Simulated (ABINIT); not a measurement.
# WAu (P6_3/mmc) in ABINIT: single point with PBEsol

Aim: the single point of WAu with PBEsol.

Program: ABINIT 10.8.3 (patched build). These are calculated values, not measurements. Logs are shortened: lines on timing, memory, paths and dates and some standing lists are left out, and cuts for length are marked. The log counts tension as positive stress, the text compression.

## Step 1: The structure

Symmetry: P6_3/mmc, No. 194, hexagonal system. The conventional cell has a = 3.875 Å, b = 3.875 Å, c = 5.681 Å, α = 90.00°, β = 90.00°, γ = 120.00°. Around W (site symmetry -6m2) lie 6 Au at 2.65 Å. Around Au (site symmetry -3m) lie 6 W at 2.65 Å and 2 Au at 2.84 Å.

The cell was built by a generator and needn't be a form met in nature.

## Step 2: Single point, PBEsol

File run.abi:

```
pp_dirpath "./"
pseudos "W.upf, Au.upf"

acell 3.87467064 3.8746706439 5.68074564 Angstrom
rprim
     1.0000000000     0.0000000000     0.0000000000
    -0.4999999995     0.8660254041     0.0000000000
     0.0000000000     0.0000000000     1.0000000000
ntypat 2
znucl 74 79
natom 4
typat 1 1 2 2
xred
     0.6666666700     0.3333333300     0.2500000000
     0.3333333300     0.6666666700     0.7500000000
     0.0000000000     0.0000000000     0.0000000000
     0.0000000000     0.0000000000     0.5000000000

ecut 32.0

kptopt 1
ngkpt 6 6 4
nshiftk 1
shiftk 0.0 0.0 0.0

ixc -116133

nband 40
occopt 3
tsmear 0.00183747

nstep 100
tolvrs 1.0e-10

iomode 3
prtwf 0
prteig 0
prtebands 0
prtden 1
prtvha 1
prtvclmb 1
prtpot 1
prtelf 1
```

Potentials or basis: PseudoDojo NC SR PBEsol v0.4 stringent.

On the command line:

```bash
$ abinit run.abi > log 2>&1
```

run.abo:

```text
.Version 10.8.3 of ABINIT
 Symmetries : space group P6_3/m m c (#194); Bravais hP (primitive hexag.)
================================================================================
 Values of the parameters that define the memory need of the present run
     intxc =       0    ionmov =       0      iscf =       7    lmnmax =       8
     lnmax =       8     mgfft =      60  mpssoang =       4    mqgrid =    3001
     natom =       4  nloc_mem =       1    nspden =       1   nspinor =       1
    nsppol =       1      nsym =      24    n1xccc =    2501    ntypat =       2
    occopt =       3   xclevel =       2
       mpw =        4335          nfft =       96000          nkpt =          21
================================================================================
================================================================================

--------------------------------------------------------------------------------
------------- Echo of variables that govern the present computation ------------
--------------------------------------------------------------------------------
 -outvars: echo values of preprocessed input variables --------
            acell      7.3220663377E+00  7.3220663451E+00  1.0735053451E+01 Bohr
              amu      1.83850000E+02  1.96966540E+02
             ecut      3.20000000E+01 Hartree
              ixc     -116133
         kptrlatt        6    0    0      0    6    0      0    0    4
          kptrlen      4.29402138E+01
            natom           4
            nband          40
            ngfft          40      40      60
             nkpt          21
            nstep         100
             nsym          24
           ntypat           2
           occopt           3
        prtebands           0
           prteig           0
           prtelf           1
           prtpot           1
         prtvclmb           1
           prtvha           1
            prtwf           0
            rprim      1.0000000000E+00  0.0000000000E+00  0.0000000000E+00
                      -4.9999999950E-01  8.6602540410E-01  0.0000000000E+00
                       0.0000000000E+00  0.0000000000E+00  1.0000000000E+00
          spgroup         194
           tolvrs      1.00000000E-10
           tsmear      1.83747000E-03 Hartree
            typat      1  1  2  2
           xangst      1.9373353200E+00  1.1185210700E+00  1.4201864100E+00
                      -8.4420259746E-12  2.2370421401E+00  4.2605592300E+00
                       3.2263114180E-16 -3.1045196137E-16  0.0000000000E+00
                       3.2263114180E-16 -3.1045196137E-16  2.8403728200E+00
            xcart      3.6610331688E+00  2.1136984884E+00  2.6837633626E+00
                      -1.5953117040E-11  4.2273969769E+00  8.0512900879E+00
                       6.0968449770E-16 -5.8666918225E-16  0.0000000000E+00
                       6.0968449770E-16 -5.8666918225E-16  5.3675267253E+00
             xred      6.6666666667E-01  3.3333333333E-01  2.5000000000E-01
                       3.3333333333E-01  6.6666666667E-01  7.5000000000E-01
                       3.7007434154E-17 -9.2518585385E-17  0.0000000000E+00
                       3.7007434154E-17 -9.2518585385E-17  5.0000000000E-01
            znucl       74.00000   79.00000

================================================================================

 chkinp: Checking input parameters for consistency.

================================================================================
== DATASET  1 ==================================================================

--- !DatasetInfo
iteration_state: {dtset: 1, }
dimensions: {natom: 4, nkpt: 21, mband: 40, nsppol: 1, nspinor: 1, nspden: 1, mpw: 4335, }
cutoff_energies: {ecut:  32.0, pawecutdg:  -1.0, }
electrons: {nelect:   6.60000000E+01, charge:   0.00000000E+00, occopt:   3.00000000E+00, tsmear:   1.83747000E-03, }
meta: {optdriver: 0, ionmov: 0, optcell: 0, iscf: 7, paral_kgb: 0, }
...

 Real(R)+Recip(G) space primitive vectors, cartesian coordinates (Bohr,Bohr^-1):
 R(1)=  7.3220663  0.0000000  0.0000000  G(1)=  0.1365735  0.0788507  0.0000000
 R(2)= -3.6610332  6.3410955  0.0000000  G(2)=  0.0000000  0.1577015  0.0000000
 R(3)=  0.0000000  0.0000000 10.7350535  G(3)=  0.0000000  0.0000000  0.0931528
 Unit cell volume ucvol=  4.9842769E+02 bohr^3
 Angles (23,13,12)=  9.00000000E+01  9.00000000E+01  1.20000000E+02 degrees

 getcut: wavevector=  0.0000  0.0000  0.0000  ngfft=  40  40  60
         ecut(hartree)=     32.000   => boxcut(ratio)=   2.14529

--- Pseudopotential description ------------------------------------------------
- pspini: atom type   1  psp file is ./W.upf
12 -116133 3 -1 1396                          pspcod,pspxc,lmax,lloc,mmax
     nproj     2     2     2     2

- pspini: atom type   2  psp file is ./Au.upf
12 -116133 3 -1 1340                          pspcod,pspxc,lmax,lloc,mmax
     nproj     2     2     2     1

   5.77275037E+03                                ecore*ucvol(ha*bohr**3)
--------------------------------------------------------------------------------

================================================================================

--- !BeginCycle
iteration_state: {dtset: 1, }
solver: {iscf: 7, nstep: 100, nline: 4, wfoptalg: 0, }
tolerances: {tolvrs: 1.00E-10, }
...

     iter   Etot(hartree)      deltaE(h)  residm     vres2
 ETOT  1  -445.55300698567    -4.456E+02 2.442E-01 1.954E+03
 ETOT  2  -445.33380679790     2.192E-01 4.709E-02 4.817E+03
 ETOT  3  -446.24664813998    -9.128E-01 3.370E-02 1.698E+02
 ETOT  4  -446.28057621017    -3.393E-02 1.219E-02 5.532E+00
 ETOT  5  -446.28142154904    -8.453E-04 3.208E-03 1.221E+00
 ETOT  6  -446.28165205588    -2.305E-04 2.121E-03 5.535E-02
 ETOT  7  -446.28166207316    -1.002E-05 4.743E-04 2.242E-03
 ETOT  8  -446.28166251355    -4.404E-07 4.202E-04 8.832E-06
 ETOT  9  -446.28166251548    -1.932E-09 8.815E-05 8.017E-07
 ETOT 10  -446.28166251563    -1.546E-10 9.946E-05 2.859E-10
 ETOT 11  -446.28166251564    -4.263E-12 1.664E-05 3.152E-12

 At SCF step   11       vres2   =  3.15E-12 < tolvrs=  1.00E-10 =>converged.

 Compute ELF
--------------------------------------------------------------------------------

 Compute kinetic energy density

 Compute gradient of the electron density
 Electron Localization Function (ELF) [min:0;max:1]
)     Maximum=    8.4235E-01  at reduced coord.    0.4000    0.6000    0.8000
)     Minimum=    4.9641E-04  at reduced coord.    0.0000    0.0000    0.0000
   Integrated=    1.6320E+02

--------------------------------------------------------------------------------
 End of ELF section

 Cartesian components of stress tensor (hartree/bohr^3)
  sigma(1 1)= -1.40335162E-04  sigma(3 2)=  0.00000000E+00
  sigma(2 2)= -1.40335226E-04  sigma(3 1)=  0.00000000E+00
  sigma(3 3)= -1.17528911E-04  sigma(2 1)=  8.71769021E-14

--- !ResultsGS
iteration_state: {dtset: 1, }
comment   : Summary of ground state results
lattice_vectors:
- [  7.3220663,   0.0000000,   0.0000000, ]
- [ -3.6610332,   6.3410955,   0.0000000, ]
- [  0.0000000,   0.0000000,  10.7350535, ]
lattice_lengths: [   7.32207,    7.32207,   10.73505, ]
lattice_angles: [ 90.000,  90.000, 120.000, ] # degrees, (23, 13, 12)
lattice_volume:   4.9842769E+02
convergence: {deltae: -4.263E-12, res2:  3.152E-12, residm:  1.664E-05, diffor: null, }
etotal    :  -4.46281663E+02
entropy   :   0.00000000E+00
fermie    :   5.25339413E-01
cartesian_stress_tensor: # hartree/bohr^3
- [ -1.40335162E-04,   8.71769021E-14,   0.00000000E+00, ]
- [  8.71769021E-14,  -1.40335226E-04,   0.00000000E+00, ]
- [  0.00000000E+00,   0.00000000E+00,  -1.17528911E-04, ]
pressure_GPa:   3.9051E+00
xred      :
- [  6.6667E-01,   3.3333E-01,   2.5000E-01,  W]
- [  3.3333E-01,   6.6667E-01,   7.5000E-01,  W]
- [  3.7007E-17,  -9.2519E-17,   0.0000E+00, Au]
- [  3.7007E-17,  -9.2519E-17,   5.0000E-01, Au]
cartesian_forces: # hartree/bohr
- [ -6.58997067E-26,   5.43531619E-27,  -0.00000000E+00, ]
- [  4.70712191E-26,  -1.63059486E-26,  -0.00000000E+00, ]
- [  9.41424381E-27,   5.43531619E-27,  -0.00000000E+00, ]
- [  9.41424381E-27,   5.43531619E-27,  -0.00000000E+00, ]
force_length_stats: {min:   1.08706324E-26, max:   6.61234754E-26, mean:   3.44200590E-26, }
...

 Integrated electronic density in atomic spheres:
 ------------------------------------------------
 Atom  Sphere_radius  Integrated_density
    1        2.00000         10.09686828
    2        2.00000         10.09686828
    3        2.00000         15.57194000
    4        2.00000         15.57194000
================================================================================

 ----iterations are completed or convergence reached----

 Mean square residual over all n,k,spin=   56.982E-09; max=  16.635E-06
 reduced coordinates (array xred) for    4 atoms
       0.666666666667      0.333333333333      0.250000000000
       0.333333333333      0.666666666667      0.750000000000
       0.000000000000     -0.000000000000      0.000000000000
       0.000000000000     -0.000000000000      0.500000000000
 rms dE/dt=  2.1059E-25; max dE/dt=  5.5145E-25; dE/dt below (all hartree)
    1       0.000000000000     -0.000000000000      0.000000000000
    2      -0.000000000000      0.000000000000      0.000000000000
    3       0.000000000000      0.000000000000      0.000000000000
    4       0.000000000000      0.000000000000      0.000000000000

 cartesian coordinates (angstrom) at end:
    1      1.93733531999578     1.11852107004597     1.42018641000000
    2     -0.00000000000844     2.23704214009194     4.26055923000000
    3      0.00000000000000    -0.00000000000000     0.00000000000000
    4      0.00000000000000    -0.00000000000000     2.84037282000000

 cartesian forces (hartree/bohr) at end:
    1     -0.00000000000000     0.00000000000000    -0.00000000000000
    2      0.00000000000000    -0.00000000000000    -0.00000000000000
    3      0.00000000000000     0.00000000000000    -0.00000000000000
    4      0.00000000000000     0.00000000000000    -0.00000000000000
 frms,max,avg= 2.4307473E-26 6.5899707E-26   0.000E+00  0.000E+00  0.000E+00 h/b

 cartesian forces (eV/Angstrom) at end:
    1     -0.00000000000000     0.00000000000000    -0.00000000000000
    2      0.00000000000000    -0.00000000000000    -0.00000000000000
    3      0.00000000000000     0.00000000000000    -0.00000000000000
    4      0.00000000000000     0.00000000000000    -0.00000000000000
 frms,max,avg= 1.2499405E-24 3.3886992E-24   0.000E+00  0.000E+00  0.000E+00 e/A
 length scales=  7.322066337696  7.322066345066 10.735053450545 bohr
              =  3.874670640000  3.874670643900  5.680745640000 angstroms
 Fermi (or HOMO) energy (hartree) =   0.52534   Average Vxc (hartree)=  -0.48488
 Eigenvalues (hartree) for nkpt=  21  k points:
 kpt#   1, nband= 40, wtk=  0.00694, kpt=  0.0000  0.0000  0.0000 (reduced coord)
  -3.40439   -3.40417   -2.21975   -2.21965   -1.61684   -1.61453   -1.61453   -1.61400
  -1.61400   -1.61178   -0.90306   -0.90304   -0.90304   -0.90183   -0.90183   -0.89962
   0.16864    0.25750    0.26809    0.26809    0.28055    0.28055    0.31463    0.31912
   0.31912    0.35280    0.36160    0.36160    0.45510    0.45510    0.49801    0.52710
   0.52710    0.55513    0.58255    0.58255    0.58474    0.60343    0.60343    0.84570
      occupation numbers for kpt#   1
   2.00000    2.00000    2.00000    2.00000    2.00000    2.00000    2.00000    2.00000
   2.00000    2.00000    2.00000    2.00000    2.00000    2.00000    2.00000    2.00000
   2.00000    2.00000    2.00000    2.00000    2.00000    2.00000    2.00000    2.00000
   2.00000    2.00000    2.00000    2.00000    2.00000    2.00000    2.00000    0.55383
   0.55383    0.00000    0.00000    0.00000    0.00000    0.00000    0.00000    0.00000
 prteigrs : prtvol=0 or 1, do not print more k-points.

--- !EnergyTerms
iteration_state     : {dtset: 1, }
comment             : Components of total free energy in Hartree
kinetic             :  1.25052552705331E+02
hartree             :  8.41941278751713E+01
xc                  : -8.30271549555397E+01
Ewald energy        : -3.09988709898498E+02
psp_core            :  1.15819214682688E+01
local_psp           : -3.04215695220148E+02
non_local_psp       :  3.01229649590172E+01
internal            : -4.46279993066398E+02
'-kT*entropy'       : -1.66944924119848E-03
total_energy        : -4.46281662515639E+02
total_energy_eV     : -1.21439426932116E+04
band_energy         : -4.05025058190757E+01
...

 Cartesian components of stress tensor (hartree/bohr^3)
  sigma(1 1)= -1.40335162E-04  sigma(3 2)=  0.00000000E+00
  sigma(2 2)= -1.40335226E-04  sigma(3 1)=  0.00000000E+00
  sigma(3 3)= -1.17528911E-04  sigma(2 1)=  8.71769021E-14

-Cartesian components of stress tensor (GPa)         [Pressure=  3.9051E+00 GPa]
- sigma(1 1)= -4.12880302E+00  sigma(3 2)=  0.00000000E+00
- sigma(2 2)= -4.12880488E+00  sigma(3 1)=  0.00000000E+00
- sigma(3 3)= -3.45781994E+00  sigma(2 1)=  2.56483301E-09

== END DATASET(S) ==============================================================
================================================================================

 -outvars: echo values of variables after computation  --------
            acell      7.3220663377E+00  7.3220663451E+00  1.0735053451E+01 Bohr
           etotal     -4.4628166252E+02
            fcart     -6.5899706686E-26  5.4353161915E-27 -0.0000000000E+00
                       4.7071219061E-26 -1.6305948575E-26 -0.0000000000E+00
                       9.4142438123E-27  5.4353161918E-27 -0.0000000000E+00
                       9.4142438123E-27  5.4353161918E-27 -0.0000000000E+00
            rprim      1.0000000000E+00  0.0000000000E+00  0.0000000000E+00
                      -4.9999999950E-01  8.6602540410E-01  0.0000000000E+00
                       0.0000000000E+00  0.0000000000E+00  1.0000000000E+00
           strten     -1.4033516219E-04 -1.4033522552E-04 -1.1752891080E-04
                       0.0000000000E+00  0.0000000000E+00  8.7176902070E-14
           xangst      1.9373353200E+00  1.1185210700E+00  1.4201864100E+00
                      -8.4420259746E-12  2.2370421401E+00  4.2605592300E+00
                       3.2263114180E-16 -3.1045196137E-16  0.0000000000E+00
                       3.2263114180E-16 -3.1045196137E-16  2.8403728200E+00
             xred      6.6666666667E-01  3.3333333333E-01  2.5000000000E-01
                       3.3333333333E-01  6.6666666667E-01  7.5000000000E-01
                       3.7007434154E-17 -9.2518585385E-17  0.0000000000E+00
                       3.7007434154E-17 -9.2518585385E-17  5.0000000000E-01
 Calculation completed.
```

Wall time 3 min (1 thread of Arm Neoverse V1, shared host); peak memory 0.13 GiB.

Results:

* Free energy: -12143.9427 eV
* Pressure: 3.9 GPa
* Band gap on the k mesh: none (metal or under the smearing width)
* Valence electrons inside the program's atomic spheres: W 10.10; Au 15.57

Caveat: the cutoff is short for stress, so the pressure is rough.
